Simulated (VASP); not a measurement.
Input of a VASP 6.6.1 run:

INCAR

```
PREC     = Accurate       # precision mode
ENCUT    = 520            # plane-wave cutoff, eV
EDIFF    = 1E-6           # SCF threshold, eV
ISMEAR   = 0              # smearing method
SIGMA    = 0.1            # smearing width, eV
LREAL    = False          # projectors in reciprocal space
LASPH    = True           # aspherical terms in the spheres
NELM     = 100            # most SCF steps
ALGO     = Fast           # electronic algorithm
ISIF     = 2              # what is computed and relaxed
LWAVE    = False          # write WAVECAR
LCHARG   = False          # write CHGCAR
GGA      = PE             # functional
NBANDS   = 44             # bands
```

Contents of KPOINTS:

```
Automatic mesh
0
Gamma
  4 4 4
```

POSCAR

```
Zr2B3
1.0
    4.4751401027     -2.6003189168      0.0000000000
    4.4751401027      2.6003189168      0.0000000000
   -3.1369814216      0.0000000000      4.8338399306
Zr B
4 6
Direct
    0.1641000000      0.6461000000      0.9534000000
    0.3539000000      0.8359000000      0.5466000000
    0.8359000000      0.3539000000      0.0466000000
    0.6461000000      0.1641000000      0.4534000000
    0.9380000000      0.7480000000      0.2380000000
    0.2520000000      0.0620000000      0.2620000000
    0.0620000000      0.2520000000      0.7620000000
    0.7480000000      0.9380000000      0.7380000000
    0.4330000000      0.5670000000      0.7500000000
    0.5670000000      0.4330000000      0.2500000000
```

Potentials or basis: VASP PAW PBE potentials, release 64 (Zr_sv, B).

Run with:

```bash
$ cat potpaw_PBE.64/Zr_sv/POTCAR potpaw_PBE.64/B/POTCAR > POTCAR
$ mpirun -np 1 vasp_std > vasp.out
```

Task: Estimate the pressure.

Result: 77.9 GPa.

Task: Predict the band gap on the k mesh.

Result: None (metal or under the smearing width).

Task: Estimate the largest force.

Result: 2.739 eV/Å.

Forces in eV/Å, atoms in the order of the input:
```
Zr  -0.679  2.131 -1.581
Zr   0.679  2.131  1.581
Zr   0.679 -2.131  1.581
Zr  -0.679 -2.131 -1.581
B    2.081  0.271  0.343
B   -2.081  0.271 -0.343
B   -2.081 -0.271 -0.343
B    2.081 -0.271  0.343
B    0.000 -2.015  0.000
B    0.000  2.015  0.000
```

Caveat: the k mesh is coarse (spacing up to 0.37 Å⁻¹), so the values aren't converged; the pressure on the cell as given is tens of GPa; forces of over 1 eV/Å show positions far from the minimum, so gaps and moduli don't describe the material at rest.

Timing: the PBE single point behind this (10 atoms in its input) took 2 min (wall time) on one MPI rank of Intel Xeon 6975P-C (Granite Rapids). The host was shared with other jobs, which can slow a run.
